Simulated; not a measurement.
## Field gradients at the nuclei of ZnF$_{2}$

```xyz
3
Lattice="3.1774 0.0000 0.0000 -1.5887 2.7517 0.0000 0.0000 0.0000 5.1019" Properties=species:S:1:pos:R:3 pbc="T T T"
Zn    0.0000    0.0000    0.0000
F     0.0000    1.8345    0.9778
F     1.5887    0.9172    4.1242
```

Atoms are numbered in the order listed.

The structure comes from a relaxation in the same program, started in the CdI2 type, and has space group P-3m1. Whether it is a known phase or the ground state wasn't checked.

Levels of theory: DFT, PBE, all-electron PAW with datasets made for the crystal, scalar-relativistic; DFT, PBE, PAW with the program's default frozen-core files, scalar-relativistic.

For the crystal-made all-electron datasets (AE datasets): a Γ-centred 14×14×8 k mesh, Fermi–Dirac smearing of 0.05 eV, cutoff 400 eV (chosen by the program for this cell), no spin polarisation. PAW takes a cutoff of 420 eV at this cell. The runs share mesh, smearing and spin set-up.

Vzz is the principal value of largest size of the traceless field-gradient tensor, in 10²¹ V/m², and η = (Vxx − Vyy)/Vzz with |Vzz| ≥ |Vyy| ≥ |Vxx|.

```json
{"site": "Zn1", "site symmetry": "-3m.", "Vzz (η), AE datasets": "3.99 (η = 0.00)", "Vzz (η), PAW": "3.89 (η = 0.00)"}
{"site": "F2", "site symmetry": "3m.", "Vzz (η), AE datasets": "-4.57 (η = 0.00)", "Vzz (η), PAW": "-4.60 (η = 0.00)"}
```

The Cartesian tensor at F2 from AE datasets, in 10²¹ V/m²:

```
 2.28  0.00  0.00
 0.00  2.28  0.00
 0.00  0.00 -4.57
```

(1) Taking Q(Zn-67) = 0.15 b, what quadrupole coupling constant follows at Zn1 from AE datasets?

Answers

(1) Cq = eQVzz/h = 24.180 MHz × 0.15 × (3.99) = 14.5 MHz.

Time and hardware: of two timed runs behind this (inputs of 3 atoms), the shorter needed 30 s of wall time and the longer 39 s, on one thread (processor not recorded). The program was a development build.
